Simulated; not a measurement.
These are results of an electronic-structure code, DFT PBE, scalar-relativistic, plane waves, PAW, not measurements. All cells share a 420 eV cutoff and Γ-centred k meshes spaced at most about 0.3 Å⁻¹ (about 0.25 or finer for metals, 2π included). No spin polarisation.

Temperature and zero-point effects are left out.

Problem. Order these relaxed structures of Ti3H2 by energy, lowest first, with the energy over the lowest of them.
1.

```cif
data_structure
_symmetry_space_group_name_H-M 'P-1'
_symmetry_Int_Tables_number 2
_cell_length_a 2.8148
_cell_length_b 3.0176
_cell_length_c 7.2313
_cell_angle_alpha 83.322
_cell_angle_beta 89.891
_cell_angle_gamma 64.502
_cell_volume 54.99
loop_
_atom_site_label
_atom_site_type_symbol
_atom_site_symmetry_multiplicity
_atom_site_Wyckoff_symbol
_atom_site_fract_x
_atom_site_fract_y
_atom_site_fract_z
_atom_site_occupancy
Ti1 Ti 2 i 0.20622 0.64439 0.65457 1
Ti2 Ti 1 a 0.00000 0.00000 0.00000 1
H1 H 2 i 0.66709 0.67962 0.86139 1
```

2.

```cif
data_structure
_symmetry_space_group_name_H-M 'P6_3/mcm'
_symmetry_Int_Tables_number 193
_cell_length_a 5.1511
_cell_length_b 5.1511
_cell_length_c 4.7738
_cell_angle_alpha 90.000
_cell_angle_beta 90.000
_cell_angle_gamma 120.000
_cell_volume 109.70
loop_
_atom_site_label
_atom_site_type_symbol
_atom_site_symmetry_multiplicity
_atom_site_Wyckoff_symbol
_atom_site_fract_x
_atom_site_fract_y
_atom_site_fract_z
_atom_site_occupancy
Ti1 Ti 6 g 0.00000 0.67565 0.75000 1
H1 H 4 d 0.66667 0.33333 0.50000 1
```

3.

```cif
data_structure
_symmetry_space_group_name_H-M 'I4/mmm'
_symmetry_Int_Tables_number 139
_cell_length_a 2.9477
_cell_length_b 2.9477
_cell_length_c 13.1950
_cell_angle_alpha 90.000
_cell_angle_beta 90.000
_cell_angle_gamma 90.000
_cell_volume 114.65
loop_
_atom_site_label
_atom_site_type_symbol
_atom_site_symmetry_multiplicity
_atom_site_Wyckoff_symbol
_atom_site_fract_x
_atom_site_fract_y
_atom_site_fract_z
_atom_site_occupancy
Ti1 Ti 4 e 0.50000 0.50000 0.15515 1
Ti2 Ti 2 a 0.00000 0.00000 0.00000 1
H1 H 4 d 0.00000 0.50000 0.25000 1
```

Solution. 1 (0 meV/atom), 3 (18 meV/atom), 2 (42 meV/atom). Forms: cell 1 P-1; cell 3 I4/mmm; cell 2 P6_3/mcm. Counting H atoms around Ti (those within 1.25 times the shortest such distance or 1.15 times the sum of covalent radii, 1.27 where that leaves under three; the shortest distance is added where it exceeds 1.18 times the sum of covalent radii; a slash parts the counts of unlike sites): cell 1 has Ti 2/6; cell 3 has Ti 4/8 from 3.6 Å; cell 2 has Ti 4. Origin: cell 1, invented, then shaken at random and relaxed again; cell 2 and cell 3, invented. The lowest form computed isn't among them: it has space group P-3m1 (No. 164), 11.6 Å³/atom and lies 9 meV/atom below the best shown.

The k mesh leaves some 4 meV/atom of noise in the energy of each metallic cell. With hydrogen, zero-point motion can shift such differences by 10 meV/atom or more. Cells relaxed within their symmetry can be saddle points. Some candidate types were left out of the draw beforehand, so a known form may be missing.
